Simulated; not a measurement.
Method: DFT PBE, scalar-relativistic, plane waves, PAW. Settings: cutoff 420 eV, Γ-centred meshes spaced at most about 0.3 Å⁻¹, and about 0.25 Å⁻¹ or finer for metals (2π included), Gaussian smearing. Collinear spin in cells that started with moments and kept them past the coarse steps, no spin elsewhere.

These are static total energies at zero pressure. All come from trial cells, and lower structures may exist.

**Question.** Which of these relaxed structures of CoW2 is the lowest in energy?
A. Space group P6_3/mmc (No. 194), hexagonal, a = 2.752 Å, c = 13.272 Å. Co has 6 W at 2.62 Å and 6 Co at 2.75 Å; W is surrounded by 3 Co at 2.62 Å, 6 W at 2.75 Å and 3 W at 2.94 Å.
B. Space group P-3m1 (No. 164), trigonal, a = 2.740 Å, c = 6.742 Å. Co has 6 W at 2.65 Å and 6 Co at 2.74 Å; W has 3 Co at 2.65 Å, 6 W at 2.74 Å and 3 W at 2.95 Å.

**Answer.** A. It has the 2H molybdenite type, space group P6_3/mmc (No. 194); the next, B, with Co and W ordered on fcc sites, space group P-3m1 (No. 164), lies 26 meV/atom higher. Largest moments: A 0.4 μB, B 0.9 μB. Counting all near atoms (those within 1.25 times the shortest distance at each site), the lowest and the next both have Co 12, W 12. Even the lowest lies +0.30 eV/atom against the elements.

Spin–orbit coupling, which can matter for W, is left out. Another magnetic order may lie lower. Cells relaxed within their symmetry can be saddle points. Some structure types and database cells were kept out of the candidates from the start, so a known form may be missing.

Cost: of two of the runs behind this (PBE cell relaxation; inputs of 3 to 6 atoms), the shorter took 4.6 min of wall time and the longer 10 min, on one thread of Arm Neoverse V1. Launch command: `dft run input.yaml --threads 1 --pin off --max-ram 2560MiB --backend cpu --events-out ev --progress --plain --runs-dir out`. The hosts were shared, and the program was a development build.
